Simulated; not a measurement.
Zincblende LaSb, relaxed with r2SCAN, was run under altered settings. All numbers are computed, without spin polarisation but where a row says otherwise.

```xyz
2
Lattice="0.0000 3.6370 3.6370 3.6370 0.0000 3.6370 3.6370 3.6370 0.0000" Properties=species:S:1:pos:R:3 pbc="T T T"
La    0.0000    0.0000    0.0000
Sb    1.8185    1.8185    1.8185
```

The base run's other keys:
```yaml
kpoints:
  mp_grid: { grid: [4, 4, 4] }
hamiltonian:
  xc: hse06
scf:
  occupations: { method: fixed }
  n_extra_bands: 4
```

It takes 15 iterations with 1893 plane waves at 420 eV and 8 k points, and leaves a mean stress of -0.09 GPa. The gap over this mesh is 1.837 eV.

Outcomes, with energy and stress as changes against the base:
```tsv
setting	outcome	ΔF (meV/atom)	Δ mean stress (GPa)	gap on the mesh (eV)	iterations
PBE hybrid, exx coeff 0.75, omega 0.2078 1/Å	converged	–	-0.1	3.157	21
PBE hybrid, exx coeff 0.15, omega 0.2078 1/Å	converged	–	+0.1	1.612	14
PBE hybrid, exx coeff -0.2, omega 0.5 1/Å	refused	–	–	–	–
PBE hybrid, exx coeff 1.0, omega 0.2078 1/Å	converged	–	-0.2	3.893	23
```
A dash marks a value that wasn't obtained or can't be compared. Stress is positive in compression.

- PBE hybrid, exx coeff 0.75, omega 0.2078 1/Å. That is 75 % exact exchange, screened with ω = 0.2078 1/Å, against HSE06's 25 % screened at 0.208 1/Å. The mean stress moves by -0.1 GPa and the gap on the mesh by +1.320 eV (to 3.157). Totals of different functionals aren't comparable.
- PBE hybrid, exx coeff 0.15, omega 0.2078 1/Å. That is 15 % exact exchange, screened with ω = 0.2078 1/Å, against HSE06's 25 % screened at 0.208 1/Å. The mean stress moves by +0.1 GPa and the gap on the mesh by -0.225 eV (to 1.612). Totals of different functionals aren't comparable.
- PBE hybrid, exx coeff -0.2, omega 0.5 1/Å. The program doesn't start. Error: invalid value for `hamiltonian.xc.exx.coeff`: must be finite and in (0, 1]; got -0.2
- PBE hybrid, exx coeff 1.0, omega 0.2078 1/Å. That is 100 % exact exchange, screened with ω = 0.2078 1/Å, against HSE06's 25 % screened at 0.208 1/Å. The mean stress moves by -0.2 GPa and the gap on the mesh by +2.056 eV (to 3.893). Totals of different functionals aren't comparable.

Spin-orbit coupling is left out, which matters wherever the heavy atoms make up the band edges.

The stress of a hybrid is loosely converged in these runs.

The meshes of the hybrids are coarse, so their gaps aren't converged to the digits shown.

Timing: 4 of the runs behind this (inputs of 2 atoms) needed 61 to 99 s of wall time each, on 4 threads (processor not recorded). Among them: HSE06 single point, 80 s. Launch command: `dft run input.yaml --threads 4 --pin off --max-ram 3686MiB --backend cpu --events-out ev --progress --plain --runs-dir out`. The program was a development build.
